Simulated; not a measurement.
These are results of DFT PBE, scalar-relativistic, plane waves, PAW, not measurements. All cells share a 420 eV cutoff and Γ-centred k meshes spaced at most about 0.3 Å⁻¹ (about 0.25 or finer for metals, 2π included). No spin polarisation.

Each guess is relaxed in cell and atoms at zero pressure, on a coarse mesh first where it starts far from rest and then on a converged one. The steps can't lower the symmetry of the start, but it can rise. Energies are static (0 K, no zero-point motion).

Two unrelaxed guesses for Nb2Te6Mo:

A.

```cif
data_structure
_symmetry_space_group_name_H-M 'P-31m'
_symmetry_Int_Tables_number 162
_cell_length_a 6.4498
_cell_length_b 6.4498
_cell_length_c 7.1546
_cell_angle_alpha 90.000
_cell_angle_beta 90.000
_cell_angle_gamma 120.000
_cell_volume 257.75
loop_
_atom_site_label
_atom_site_type_symbol
_atom_site_symmetry_multiplicity
_atom_site_Wyckoff_symbol
_atom_site_fract_x
_atom_site_fract_y
_atom_site_fract_z
_atom_site_occupancy
Nb1 Nb 2 c 0.33333 0.66667 0.00000 1
Te1 Te 6 k 0.66667 0.00000 0.74563 1
Mo1 Mo 1 a 0.00000 0.00000 0.00000 1
```

B.

```cif
data_structure
_symmetry_space_group_name_H-M 'P-3m1'
_symmetry_Int_Tables_number 164
_cell_length_a 3.7238
_cell_length_b 3.7238
_cell_length_c 21.4638
_cell_angle_alpha 90.000
_cell_angle_beta 90.000
_cell_angle_gamma 120.000
_cell_volume 257.75
loop_
_atom_site_label
_atom_site_type_symbol
_atom_site_symmetry_multiplicity
_atom_site_Wyckoff_symbol
_atom_site_fract_x
_atom_site_fract_y
_atom_site_fract_z
_atom_site_occupancy
Nb1 Nb 2 c 0.00000 0.00000 0.83333 1
Te1 Te 2 d 0.66667 0.33333 0.08188 1
Te2 Te 2 d 0.66667 0.33333 0.41521 1
Te3 Te 2 d 0.66667 0.33333 0.74854 1
Mo1 Mo 1 b 0.00000 0.00000 0.50000 1
```

Problem. Do they relax into the same structure? If not, which is lower?

Solution. No. A ends lower, by 17 meV/atom. A: P-31m at 28.6 Å³/atom → P-31m at 29.6 Å³/atom; B: P-3m1 at 28.6 Å³/atom → P-3m1 at 28.8 Å³/atom. Counting Te atoms around Mo and Nb (those within 1.25 times the shortest such distance or 1.15 times the sum of covalent radii), the end of A and the end of B both have Nb 6, Mo 6. End of A. Conventional cell: a = 6.268 Å, c = 7.839 Å. Nb has 6 Te at 2.80 Å; Te is surrounded by 1 Mo at 2.77 Å and 2 Nb at 2.80 Å; around Mo lie 6 Te at 2.77 Å. End of B. Conventional cell: a = 3.631 Å, c = 22.706 Å. Nb has 6 Te at 2.80–2.81 Å; Te on its first site has 3 Nb at 2.80 Å; Mo has 6 Te at 2.76 Å; 2 more sites not described.

Ends held by symmetry can be saddle points. The k mesh leaves some 4 meV/atom of noise in the energy of each metallic cell. No dispersion correction is applied, so the spacing and binding between layers, chains or molecules are poorly described (P-31m, P-3m1), and this can change margins and order among such cells. Spin–orbit coupling, which can matter for Te, is left out.
